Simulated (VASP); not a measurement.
# CdTe: band gap with a hybrid functional, by functional

CdTe, F-43m (no. 216), 2 atoms in the cell.

| Functional | Gap, path and mesh (eV) | Direct gap, path and mesh (eV) | Gap on the mesh (eV) | Direct gap at Γ (eV) |
|---|---|---|---|---|
| SCAN0 | 2.39 | 2.39 | 2.39 | 2.39 |
| r2SCAN0 | 2.58 | 2.58 | 2.58 | 2.58 |
| r2SCAN50 | 3.80 | 3.80 | 3.80 | 3.80 |
| r2SCAN-EpsX | 1.86 | 1.86 | 1.86 | 1.86 |

Limits: Spin-orbit coupling is left out, and with elements this heavy it changes the gap.

## Input of the first row

INCAR.step1:
```
PREC = Accurate ; ENCUT = 450
EDIFF = 1E-5 ; ISMEAR = 0
SIGMA = 0.02 ; LREAL = False
LASPH = True ; GGA_COMPAT = False
ALGO = Normal ; NELM = 150
ISIF = 2 ; LWAVE = True
LCHARG = False ; GGA = PE
NBANDS = 16 ; KPAR = 4
```

INCAR.step2, as INCAR.step1 but for:
```
- EDIFF = 1E-5
- LWAVE = True
- GGA = PE
+ EDIFF = 1E-6
+ LWAVE = False
+ ISTART = 1
+ METAGGA = SCAN
+ LHFCALC = True
+ AEXX = 0.25
+ PRECFOCK = Fast
+ HFRCUT = -1
+ LMIXTAU = True
```

KPOINTS:
```
k-points
0
Gamma
  6 6 6
```

KPOINTS_OPT:
```
path GXWKGLUWLK,UX
6
line-mode
reciprocal
 0.0000000000  0.0000000000  0.0000000000  G
 0.5000000000  0.0000000000  0.5000000000  X

 0.5000000000  0.0000000000  0.5000000000  X
 0.5000000000  0.2500000000  0.7500000000  W

 0.5000000000  0.2500000000  0.7500000000  W
 0.3750000000  0.3750000000  0.7500000000  K

 0.3750000000  0.3750000000  0.7500000000  K
 0.0000000000  0.0000000000  0.0000000000  G

 0.0000000000  0.0000000000  0.0000000000  G
 0.5000000000  0.5000000000  0.5000000000  L

 0.5000000000  0.5000000000  0.5000000000  L
 0.6250000000  0.2500000000  0.6250000000  U

 0.6250000000  0.2500000000  0.6250000000  U
 0.5000000000  0.2500000000  0.7500000000  W

 0.5000000000  0.2500000000  0.7500000000  W
 0.5000000000  0.5000000000  0.5000000000  L

 0.5000000000  0.5000000000  0.5000000000  L
 0.3750000000  0.3750000000  0.7500000000  K

 0.6250000000  0.2500000000  0.6250000000  U
 0.5000000000  0.0000000000  0.5000000000  X
```

POSCAR:
```
CdTe
1.0
    0.0000000000      3.2050000000      3.2050000000
    3.2050000000      0.0000000000      3.2050000000
    3.2050000000      3.2050000000      0.0000000000
Te Cd
1 1
Direct
    0.7500000000      0.7500000000      0.7500000000
    0.0000000000      0.0000000000      0.0000000000
```

Commands (each step's output is kept before the next begins):
```
cat potpaw_PBE.64/Te/POTCAR potpaw_PBE.64/Cd/POTCAR > POTCAR
cp INCAR.step1 INCAR
mpirun -np 4 vasp_std > vasp.out
cp INCAR.step2 INCAR
mpirun -np 4 vasp_std > vasp.out
```

Changes of row 3 against the first:
```
(step 2)
- METAGGA = SCAN
- AEXX = 0.25
+ METAGGA = R2SCAN
+ AEXX = 0.5
```

VASP 6.6.1 took 1396 s on 4 cores (Intel Xeon Platinum 8259CL @ 2.50GHz (Skylake/Cascade Lake)), a shared host.
